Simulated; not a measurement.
Level of theory: DFT PBE, scalar-relativistic, plane waves, PAW. All cells share a 420 eV cutoff and Γ-centred k meshes spaced at most about 0.3 Å⁻¹ (2π included). No spin polarisation.

Each guess is relaxed in cell and atoms at zero pressure, on a coarse mesh first where it starts far from rest and then on a converged one. The steps can't lower the symmetry of the start, but it can rise. Energies are static (0 K, no zero-point motion).

Two unrelaxed guesses for HfSn₂O₆:

A.

```
CELL_PARAMETERS angstrom
3.94418 0.00000 0.00000
-1.97209 3.41576 0.00000
0.00000 0.00000 9.66124
ATOMIC_POSITIONS crystal
Hf 0.00000 0.00000 0.50000
Sn 0.66667 0.33333 0.83333
Sn 0.33333 0.66667 0.16667
O 0.00000 0.00000 0.75000
O 0.33333 0.66667 0.41667
O 0.66667 0.33333 0.08333
O 0.66667 0.33333 0.58333
O 0.00000 0.00000 0.25000
O 0.33333 0.66667 0.91667
```

B.

```
CELL_PARAMETERS angstrom
3.94418 0.00000 0.00000
-1.97209 3.41576 0.00000
0.00000 0.00000 9.66124
ATOMIC_POSITIONS crystal
Hf 0.00000 0.00000 0.00000
Sn 0.33333 0.66667 0.66667
Sn 0.66667 0.33333 0.33333
O 0.66667 0.33333 0.58333
O 0.00000 0.00000 0.25000
O 0.33333 0.66667 0.91667
O 0.33333 0.66667 0.41667
O 0.66667 0.33333 0.08333
O 0.00000 0.00000 0.75000
```

**Question.** Do they relax into the same structure? If not, which is lower?

**Answer.** Yes. Both fall into one structure. A: P-3m1 at 14.5 Å³/atom → P-3m1 at 11.3 Å³/atom; B: P-3m1 at 14.5 Å³/atom → P-3m1 at 11.3 Å³/atom. Conventional cell: a = 3.563 Å, c = 9.219 Å. Around Hf lie 8 O at 2.20–2.27 Å; Sn is surrounded by 8 O at 2.20–2.32 Å; O on its first site has 3 Sn at 2.20 Å, 1 Hf at 2.27 Å and 6 O at 2.55–2.59 Å; around O on its second site lie 3 Hf at 2.20 Å, 1 Sn at 2.29 Å and 6 O at 2.55–2.57 Å; 1 more site not described.

```xyz
9
Lattice="3.5633 0.0000 0.0000 -1.7816 3.0859 0.0000 0.0000 0.0000 9.2186" Properties=species:S:1:pos:R:3 pbc="T T T"
Hf    0.0000    0.0000    4.6093
Sn    1.7816    1.0286    7.6708
Sn    0.0000    2.0572    1.5478
O     0.0000    0.0000    6.8803
O     0.0000    2.0572    3.8420
O     1.7816    1.0286    0.7722
O     1.7816    1.0286    5.3766
O     0.0000    0.0000    2.3383
O     0.0000    2.0572    8.4465
```

Cells without such a test can be saddle points. Shaken at random and relaxed again, the end of A came back. These runs have no spin–orbit coupling, which can matter for Hf.
